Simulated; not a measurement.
SrBr₂ (fluorite), relaxed with r2SCAN, was run in a plane-wave code under altered settings. All numbers are computed, without spin polarisation but where a row says otherwise.

```
Sr Br
1.0
     0.00000    3.70257    3.70257
     3.70257    0.00000    3.70257
     3.70257    3.70257    0.00000
Sr Br
1 2
Direct
  0.00000 0.00000 0.00000
  0.25000 0.25000 0.25000
  0.75000 0.75000 0.75000
```

The base run's other keys:
```yaml
kpoints:
  mp_grid: { grid: [4, 4, 4] }
hamiltonian:
  xc: hse06
scf:
  occupations: { method: fixed }
  n_extra_bands: 4
```

It takes 11 iterations with 1989 plane waves at 420 eV and 8 k points, and leaves a mean stress of +0.12 GPa. The gap over this mesh is 5.319 eV. It ran on 4 threads of Arm Neoverse N1, on a shared host.

Outcomes, with energy and stress as changes against the base:
```tsv
setting	outcome	ΔF (meV/atom)	Δ mean stress (GPa)	gap on the mesh (eV)	iterations	wall time
PBE hybrid, exx coeff 0.35, omega 0.2078 1/Å	converged	–	-0.2	5.785	12	15 s
PBE hybrid, exx coeff 0.1, omega 0.2078 1/Å	converged	–	+0.3	4.636	9	14 s
PBE hybrid, exx coeff 0.35, omega 0.3 1/Å	converged	–	-0.1	5.481	12	15 s
PBE hybrid, exx coeff 1.5, omega 0.1 1/Å	refused	–	–	–	–	0.02 s
scf.convergence.dr2_threshold: 1.0	converged, warned	0.0	0.0	5.319	13	15 s
scf.mixing.ndim: 1	converged	0.0	0.0	5.319	14	15 s
```
A dash marks a value that wasn't obtained or can't be compared. Stress is positive in compression. The base took 15 s.

- PBE hybrid, exx coeff 0.35, omega 0.2078 1/Å. That is 35 % exact exchange, screened with ω = 0.2078 1/Å, against HSE06's 25 % screened at 0.208 1/Å. The mean stress moves by -0.2 GPa and the gap on the mesh by +0.466 eV (to 5.785). Totals of different functionals aren't comparable.
- PBE hybrid, exx coeff 0.1, omega 0.2078 1/Å. That is 10 % exact exchange, screened with ω = 0.2078 1/Å, against HSE06's 25 % screened at 0.208 1/Å. The mean stress moves by +0.3 GPa and the gap on the mesh by -0.683 eV (to 4.636). Totals of different functionals aren't comparable.
- PBE hybrid, exx coeff 0.35, omega 0.3 1/Å. That is 35 % exact exchange, screened with ω = 0.3 1/Å, against HSE06's 25 % screened at 0.208 1/Å. The mean stress moves by -0.1 GPa and the gap on the mesh by +0.162 eV (to 5.481). Totals of different functionals aren't comparable.
- PBE hybrid, exx coeff 1.5, omega 0.1 1/Å. The input is refused before any iteration. Error: invalid value for `hamiltonian.xc.exx.coeff`: must be finite and in (0, 1]; got 1.5
- scf.convergence.dr2_threshold: 1.0. It converges in 13 iterations against the base's 11. Even so loose a threshold leaves the results unchanged here, which can't be counted on. Warned: force scf threshold loose.

Within 1 meV an atom, 0.1 GPa and 0.005 eV of the base stay: scf.convergence.dr2_threshold: 1.0; scf.mixing.ndim: 1.

The runs are scalar-relativistic, without spin-orbit coupling.

The meshes of the hybrids are coarse, so their gaps aren't converged to the digits shown.
